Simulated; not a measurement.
**Energy, volume and coordination in InGaPdSe2**

Method: DFT PBE, scalar-relativistic, plane waves, PAW. All cells share a 420 eV cutoff and Γ-centred k meshes spaced about 0.3 Å⁻¹ or finer (0.25 for metals, 2π included). No spin polarisation.

All energies are static (0 K, no zero-point motion). Rows are sorted by volume; energies count from the lowest form computed. Coordination counts Se atoms around Ga, In and Pd (those within 1.25 times the shortest such distance or 1.15 times the sum of covalent radii; a plus sign parts nearer from farther groups; the shortest distance is added where it is long for a bond). The table shows 5 of 6 forms computed.

```csv
row,form,source,atoms,coordination,V (Å³/atom),gap on mesh (eV),ΔE (meV/atom)
1,I-4m2,invented,5,"In 8 from 3.3 Å, Ga 4, Pd 4",22.0,0,0
2,P3m1,invented,5,"In 6, Ga 4, Pd 1+3",22.7,0,0
3,Immm,invented,5,"In 4, Ga 8 from 3.2 Å, Pd 2",22.7,0,2
4,I-4m2,invented,5,"In 4, Ga 8 from 3.3 Å, Pd 4",22.9,0,58
5,P4/mmm,invented,5,"In 4, Ga 8 from 3.7 Å, Pd 4",29.1,0,?
```

The cell of row 5:

```xyz
5
Lattice="5.4560 0.0000 0.0000 0.0000 5.4560 0.0000 0.0000 0.0000 4.8942" Properties=species:S:1:pos:R:3 pbc="T T T"
In    0.0000    0.0000    0.0000
Ga    2.7280    2.7280    2.4471
Pd    2.7280    2.7280    0.0000
Se    2.7280    0.0000    0.0000
Se    0.0000    2.7280    0.0000
```

**Question.** How far above the lowest form does the open row lie?

**Answer.** 98 meV/atom, which puts it above row 4, the highest in the table. Counting Se atoms around Ga, In and Pd, row 5 has In 4, Ga 8 from 3.7 Å, Pd 4 and the lowest form (row 1) has In 8 from 3.3 Å, Ga 4, Pd 4.

An observed structure of this formula, if there is one, may be missing.

The zero gap of I-4m2 at 22.9 Å³/atom may come from the functional, which often closes small gaps, or the cell may be a true semimetal. Cells relaxed within their symmetry can be saddle points. Some candidate types were left out of the draw beforehand, so a known form may be missing.

Wall-clock times, where recorded: PBE cell relaxation (12 runs, 5 to 10 atoms), 57 s to 8.7 min each on one thread; PBE phonon run, 19 min on 3 threads. They ran on Intel Xeon at 2.7 GHz. Launch command of the longest: `dft run input.yaml --threads 3 --pin off --max-ram 7680MiB --backend cpu --events-out ev --progress --plain --runs-dir out`. Each time covers all that its run computed. The hosts were shared, and the program was a development build.
